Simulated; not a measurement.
Input

```yaml
crystal:
  lattice:
    - [2.1879029667, 1.2631863668, 3.8431731385]
    - [-2.1879029667, 1.2631863668, 3.8431731385]
    - [0.0, -2.5263727336, 3.8431731385]
  atoms:
    - { symbol: Sb, position: [0.2326795448, 0.2326795448, 0.2326795448] }
    - { symbol: Sb, position: [0.7673204552, 0.7673204552, 0.7673204552] }
hamiltonian:
  xc: pbe
  pseudopotentials:
    kind: paw
    paw:
      Sb: "pseudopotentials/Sb.paw"
basis:
  ecutwfc: 420
  fft_grid_basis: typed
kpoints:
  mp_grid: { grid: [9, 9, 9], shift: [0, 0, 0] }
magnetization:
  spin_polarized: false
scf:
  occupations: { method: gaussian, width: 1.0 }
  lower_state_search: "off"
output:
  stress: true
```

Output

```
band count auto-derived: 21 (N_el = 30.0; filled up to band 15; 19 by the electrons, moments and atoms)
Engine: dft, x86_64-unknown-linux-gnu
Pseudopotentials: kind: paw
Pseudopotential: Sb, paw, valence charge 15, recommended cutoff 420 eV (normal) 
Functional definition: PBE
  parameter kappa = 0.804
  parameter beta = 0.06672455060314922
  exchange = pbe_x(kappa = kappa, mu = beta*pi^2/3)
  correlation = pbe_c(beta = beta)
Crystal: 2 atoms, lattice volume = 63.729 Å³
Basis set: ecut = 420 eV, 1273 PW (Γ)
Bands: 21, of which v1, the nominal top of the filled ones, is band 15 counted from 1 (14 counted from 0)
Symmetry: 12 space group operations
Space group: R-3m (ITA 166), of the structure as read, at distance tolerance 4.0e-5 Å
k-points: 85 of 729
Non-local potential: Sb, projectors of the file, l = 0: 2, l = 1: 2, l = 2: 2, l = 3: 2
PAW form: soft (Blöchl's): semilocal exchange-correlation on the pseudo side does not see the compensation charge
PAW one-centre angular grid: Sb, 590 points (default); XC on 64 Gauss nodes
Initial density: superposition of atomic densities (neutral atoms: chi_scale 0, normalization atom), corrected by the library's trained network
Initial wavefunctions: pseudopotential atomic-orbital guess
Functional: x = pbe(κ = 0.804, μ = 0.2195149727645171), c = pbe(β = 0.06672455060314922)
SCF iter   1: F=—  HF=-12969.132329 eV  |F-HF|=—  |Δ(HF+E_count)|=         —  Δρ=1.09e-3  dr2=9.65e-4  ethr=1.77e-3  ⟨swp⟩=5.5  Hψ=8357  notcnv=0
SCF iter   2: F=—  HF=-12969.130893 eV  |F-HF|=—  |Δ(HF+E_count)|=   1.44e-3  Δρ=6.07e-4  dr2=2.86e-4  ethr=3.22e-6  ⟨swp⟩=2.3  Hψ=3822  notcnv=0
SCF iter   3: F=—  HF=-12969.130953 eV  |F-HF|=—  |Δ(HF+E_count)|=   5.96e-5  Δρ=2.62e-4  dr2=6.20e-5  ethr=9.53e-7  ⟨swp⟩=3.0  Hψ=3453  notcnv=0
SCF iter   4: F=—  HF=-12969.130957 eV  |F-HF|=—  |Δ(HF+E_count)|=   4.50e-6  Δρ=1.04e-4  dr2=7.94e-6  ethr=2.07e-7  ⟨swp⟩=2.0  Hψ=2088  notcnv=0
SCF iter   5: F=—  HF=-12969.130955 eV  |F-HF|=—  |Δ(HF+E_count)|=   2.33e-6  Δρ=2.62e-5  dr2=6.07e-7  ethr=2.65e-8  ⟨swp⟩=2.0  Hψ=3050  notcnv=0
SCF iter   6: F=—  HF=-12969.130955 eV  |F-HF|=—  |Δ(HF+E_count)|=   5.68e-7  Δρ=1.37e-5  dr2=1.02e-7  ethr=3.33e-10  ⟨swp⟩=5.0  Hψ=6361  notcnv=0
SCF iter   7: F=-12969.130955 eV  HF=-12969.130955 eV  |F-HF|=1.06e-8  |Δ(HF+E_count)|=   7.47e-9  Δρ=5.05e-6  dr2=2.25e-8  ethr=3.33e-10  ⟨swp⟩=4.0  Hψ=5230  notcnv=0
SCF 1 converged in 7 iterations: F = -12969.130955 eV  dr2 = 2.25e-8
SCF converged after 7 iterations
Free energy (F): -12969.130955 eV
Harris-Foulkes:  -12969.130955 eV  (|F-HF|=1.06e-8)
Internal energy: -12968.720120 eV  (E = F + TS)
E sigma→0 (E₀):  -12968.925538 eV
Entropy (-TS):   -0.410835 eV (-205.418 meV/atom)
Fermi energy:    9.155218 eV
--- Per-component energies (eV) ---
  E_band       = -359.523176
  E_kinetic    = 412.839802
  E_local      = -3279.330815  (includes V_loc(G=0)·N_el)
  E_nonlocal   = 723.999991
  E_hartree    = 1481.372996
  E_xc         = -276.308012
  E_vxc        = -191.690363  (∫ρ·V_xc dr)
  E_paw        = -9150.256624  (= ΣΔE_a)
  E_vpaw       = -988.091564  (= ΣTr[D̂ρ^β])
  E_aug_tail   = -0.000003  (compensation charges beyond the density's cutoff)
  E_ewald      = -2881.037456
  E_smearing   = -0.410835  (= −TS)
  E_closure    = 0.000000  (closes the sum)
  Σ components = -12969.130955   (vs F -12969.130955, Δ=0.00e0)
--- Stress (GPa, compression-positive) ---
        0.353426       0.000000      -0.000000
       -0.000000       0.353426       0.000000
        0.000000       0.000000       0.343290
  P = ⅓ Tr σ = 0.3500 GPa (3.500 kbar)
```

Command:

```sh
dft run input.yaml --threads 1 --pin off --max-ram 3584MiB --backend cpu --events-out ev --progress --plain --runs-dir out
```

On 1 thread of Intel(R) Xeon(R) Platinum 8259CL CPU @ 2.50GHz (Skylake/Cascade Lake) (shared host) this took about 8.2 s of wall time and 8.2 s of CPU time.
